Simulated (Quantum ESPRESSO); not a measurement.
The system is TiO.

```xyz
2
Lattice="0.0000 2.4693 2.4693 2.4693 0.0000 2.4693 2.4693 2.4693 0.0000" Properties=species:S:1:pos:R:3 pbc="T T T"
Ti    0.0000    0.0000    0.0000
O     1.2346    1.2346    1.2346
```

The cell comes from a database or a generator and needn't be the stable form of this composition.

| Property | Result |
| --- | --- |
| Program | Quantum ESPRESSO 7.5 |
| Task | single point |
| Functional | PBE |
| Potentials or basis | SSSP 1.3 efficiency PBE |
| Cutoff | 748 eV |
| Density cutoff | 5987 eV |
| k mesh | 9 × 9 × 9 |
| Occupations | fermi-dirac, width 0.05 eV |
| Spin | no spin polarisation |

On this cell: pressure -21.6 GPa; largest force zero by symmetry; band gap on the k mesh none (metal or under the smearing width).

The same run follows on a disturbed copy (atoms moved at random, drawn with an rms of 0.05 Å):

```xyz
2
Lattice="0.0000 2.4693 2.4693 2.4693 0.0000 2.4693 2.4693 2.4693 0.0000" Properties=species:S:1:pos:R:3 pbc="T T T"
Ti    0.0035    0.0118    0.0065
O     1.2588    1.2608    1.1886
```

Problem. What changes?

Solution. The energy (extrapolated to zero smearing) moves by -2.3 meV/atom; pressure -21.5 GPa; largest force 0.115 eV/Å; band gap on the k mesh none (metal or under the smearing width).

Forces in eV/Å, atoms in the order of the input:
```
Ti  -0.030 -0.008  0.111
O    0.030  0.008 -0.111
```

Stress tensor (GPa, compression positive):
```
-21.53  -0.37  -0.03
 -0.37 -21.54   0.06
 -0.03   0.06 -21.38
```

The energy falls, though the first cell shows no forces: that form is unstable against this distortion, unless noise or another electronic state is at work.

Caveats: semilocal functionals often make such compounds metallic where correlation or magnetic order opens a gap, which also shifts bond lengths; so large a pressure means that the cell lies far from this level's equilibrium, or that cutoff or potentials fall short (some runs).

Run times: of two timed runs behind this (PBE single point; inputs of 2 atoms), the shorter took 19 s of wall time and the longer 1.7 min, on one thread of Intel Xeon Platinum 8259CL (Skylake/Cascade Lake). Launch command of the longer: `OMP_NUM_THREADS=1 pw.x -in pw.in > pw.out`. The hosts were shared, so the times are rough.
